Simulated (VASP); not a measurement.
InP (strained zincblende), r²SCAN single-point calculation: the unnamed code's output and VASP's

```
In P
1.0
     0.00561    2.95379    2.95379
     2.95379    0.00561    2.95379
     2.95940    2.95940    0.00000
In P
1 1
Direct
  0.00034 0.00034 0.99966
  0.24966 0.24966 0.25034
```

The unnamed code printed

```
SCF 1 converged in 6 iterations: F = -6371.737923 eV  dr2 = 5.97e-8
  greatest PAW one-centre occupation: 0.981 electrons in one spin orbital (limit 2), on the In atom at site 0 (counted from 0), in its partial waves of l = 2
NSCF: frozen V_eff on 6 k-points
SCF converged after 6 iterations
Free energy (F): -6371.737923 eV
Harris-Foulkes:  -6371.737923 eV  (|F-HF|=1.62e-8)
Internal energy: -6371.737923 eV  (E = F + TS)
E sigma→0 (E₀):  -6371.737923 eV
Fermi energy:    6.532006 eV
--- Per-component energies (eV) ---
  E_band       = -66.059737
  E_kinetic    = 312.651472
  E_local      = -1413.987487  (includes V_loc(G=0)·N_el)
  E_nonlocal   = 401.510680
  E_hartree    = 558.432999
  E_xc         = -258.752156
  E_vxc        = -170.892351  (∫ρ·V_xc dr)
  E_paw        = -4761.381786  (= ΣΔE_a)
  E_vpaw       = -322.416428  (= ΣTr[D̂ρ^β])
  E_aug_tail   = 0.000008  (compensation charges beyond the density's cutoff)
  E_vtau       = 10.211616  (kinetic-family band-sum trace: ∫τ·v_τ [+ j·A + Jᵃ·Aᵃ] dr)
  E_ewald      = -1211.086358
  E_core_change = 0.874704  (= ΣΔE_core)
  E_smearing   = -0.000000  (= −TS)
  E_closure    = 0.000000  (closes the sum)
  Σ components = -6371.737923   (vs F -6371.737923, Δ=0.00e0)
--- Forces (eV/Å), atoms counted from 1 ---
  atom   1  In     0.00000000     0.00000000    -0.00252683
  atom   2  P     -0.00000000    -0.00000000     0.00252759
  max |Σ_I F_I| component: 7.58e-7 eV/Å
--- Stress (GPa, compression-positive) ---
       -0.026339      -0.166646      -0.000000
       -0.166646      -0.026339      -0.000000
       -0.000000      -0.000000      -0.026874
  P = ⅓ Tr σ = -0.0265 GPa (-0.265 kbar)
--- Band table (eV; the first three rows and the last of 95) ---
  k-point 0: bands = ["-8.1429", "-8.1428", "-8.1427", "-7.9870", "-7.9870", "-5.3149", "6.5060", "6.5188", "6.5320", "7.5449", "10.9248", "10.9453", "10.9653"]
  k-point 1: bands = ["-8.1616", "-8.1356", "-8.1354", "-7.9868", "-7.9868", "-5.1347", "5.0119", "6.3318", "6.3486", "8.4608", "11.0827", "11.2188", "11.2425"]
  k-point 2: bands = ["-8.2048", "-8.1199", "-8.1197", "-7.9844", "-7.9841", "-4.6336", "3.0711", "5.9629", "5.9785", "8.6305", "11.6501", "11.6647", "12.1900"]
  k-point 94: bands = ["-8.3291", "-8.0402", "-8.0388", "-8.0349", "-7.9526", "-2.9427", "0.7481", "4.1702", "4.2105", "8.5607", "9.0566", "16.2397", "16.6377"]
```

Datasets and cutoffs are each program's own. VASP's cell holds 18 valence electrons and the unnamed code's 18. The unnamed code's stress includes a Pulay correction; VASP's doesn't.

What does VASP give for the same cell and level of theory?

gap between bands v and c 1.02 eV; least direct gap 1.02 eV; pressure -0.1 GPa.

From OUTCAR

```
k-points           NKPTS =     95   k-points in BZ     NKDIM =     95   number of bands    NBANDS=     16

   NELECT =      18.0000    total number of electrons

   dimension x,y,z NGX =    32 NGY =   32 NGZ =   32
   dimension x,y,z NGXF=    64 NGYF=   64 NGZF=   64

  energy-cutoff  :      520.00
  volume of cell :       51.54
      direct lattice vectors                 reciprocal lattice vectors
     0.005612197  2.953787637  2.953787637    -0.169596420  0.169596420  0.169274187
     2.953787637  0.005612197  2.953787637     0.169596420 -0.169596420  0.169274187
     2.959399834  2.959399834  0.000000000     0.168953176  0.168953176 -0.169274187

 k-points in reciprocal lattice and weights: KPOINTS created by Atomic Simulation Env
   0.00000000  0.00000000  0.00000000       0.002
   0.12500000  0.00000000 -0.00000000       0.008
   0.25000000  0.00000000 -0.00000000       0.008
   0.37500000  0.00000000 -0.00000000       0.008
   0.50000000  0.00000000 -0.00000000       0.004
   0.12500000  0.12500000 -0.00000000       0.004
   0.25000000  0.12500000 -0.00000000       0.008
   0.37500000  0.12500000  0.00000000       0.008
   ...

 E-fermi :   4.8476

 k-point     1 :       0.0000    0.0000    0.0000
  band No.  band energies     occupation
      1      -9.8576      2.00000
      2      -9.8575      2.00000
      3      -9.8573      2.00000
      4      -9.6909      2.00000
      5      -9.6909      2.00000
      6      -7.0811      2.00000
      7       4.7409      2.00000
      8       4.7539      2.00000
      9       4.7672      2.00000
     10       5.7837      0.00000
     11       9.1739      0.00000
     12       9.1944      0.00000
     13       9.2144      0.00000
     14      13.7544      0.00000
     15      14.6382      0.00000
     16      14.6384      0.00000

 k-point     2 :       0.1250    0.0000   -0.0000
  band No.  band energies     occupation
      1      -9.8774      2.00000
      2      -9.8500      2.00000
      3      -9.8497      2.00000
      4      -9.6907      2.00000
      5      -9.6907      2.00000
      6      -6.8991      2.00000
      7       3.2679      2.00000
      8       4.5566      2.00000
      9       4.5735      2.00000
     10       6.6882      0.00000
     11       9.3485      0.00000
     12       9.4564      0.00000
     13       9.4808      0.00000
     14      13.9874      0.00000
     15      13.9977      0.00000
     16      14.5547      0.00000

 k-point     3 :       0.2500    0.0000   -0.0000
  band No.  band energies     occupation
      1      -9.9225      2.00000
      2      -9.8337      2.00000
      3      -9.8335      2.00000
      4      -9.6884      2.00000
      5      -9.6882      2.00000
      6      -6.3931      2.00000
      7       1.3263      2.00000
      8       4.1850      2.00000
      9       4.2005      2.00000
     10       6.8458      0.00000
     11       9.8890      0.00000
     12       9.9028      0.00000
     13      10.4456      0.00000
     14      13.7593      0.00000
     15      13.7869      0.00000
     16      14.3316      0.00000

 k-point     4 :       0.3750    0.0000   -0.0000
  band No.  band energies     occupation
      1      -9.9644      2.00000
      2      -9.8207      2.00000
      3      -9.8205      2.00000
      4      -9.6825      2.00000
      5      -9.6820      2.00000
      6      -5.7238      2.00000
      7      -0.2900      2.00000
      8       3.8796      2.00000
      9       3.8939      2.00000
     10       6.6338      0.00000
     11       9.9513      0.00000
     12       9.9573      0.00000
     13      11.8143      0.00000
     14      14.1446      0.00000
     15      14.7320      0.00000
     16      14.7741      0.00000

 k-point     5 :       0.5000    0.0000   -0.0000
  band No.  band energies     occupation
      1      -9.9810      2.00000
      2      -9.8165      2.00000
      3      -9.8163      2.00000
      4      -9.6788      2.00000
      5      -9.6782      2.00000
      6      -5.3486      2.00000
      7      -0.9927      2.00000
      8       3.7664      2.00000
      9       3.7802      2.00000
     10       6.5386      0.00000
     11       9.8991      0.00000
     12       9.9034      0.00000
     13      12.2476      0.00000
     14      14.7309      0.00000
     15      15.9112      0.00000
     16      15.9585      0.00000

 k-point     6 :       0.1250    0.1250   -0.0000
  band No.  band energies     occupation
      1      -9.8913      2.00000
      2      -9.8430      2.00000
      3      -9.8425      2.00000
      4      -9.6966      2.00000
      5      -9.6857      2.00000
      6      -6.8398      2.00000
      7       3.2603      2.00000
      8       4.2289      2.00000
      9       4.2600      2.00000
     10       7.2076      0.00000
     11       8.5434      0.00000
     12       9.9194      0.00000
     13       9.9512      0.00000
     14      12.9728      0.00000
     15      14.7906      0.00000
     16      14.9700      0.00000

 ...

  Total       -0.0450703     -0.0450703     -0.0451899     -0.0541507     -0.0000000     -0.0000000
  in kB       -1.4009901     -1.4009901     -1.4047085     -1.6832490     -0.0000000     -0.0000000
  external PRESSURE =      -1.4022296 kB  Pullay stress =       0.0000000 kB

 POSITION                                       TOTAL-FORCE (eV/Angst)
 -----------------------------------------------------------------------------------
      2.95940      2.95940      0.00201         0.000000      0.000000     -0.002884
      1.47970      1.47970      1.47488        -0.000000     -0.000000      0.002884
 -----------------------------------------------------------------------------------
    total drift:                               -0.000002     -0.000002     -0.000119

  FREE ENERGIE OF THE ION-ELECTRON SYSTEM (eV)
  ---------------------------------------------------
  free  energy   TOTEN  =       -32.2972426003 eV

  energy  without entropy=      -32.2972426003  energy(sigma->0) =      -32.29724260
```

The r2SCAN single point behind this (2 atoms in its input) took 1.7 min of wall time on one MPI rank of Intel Xeon 6975P-C. The command was `mpirun -np 1 vasp_std`. The host was shared with other jobs.
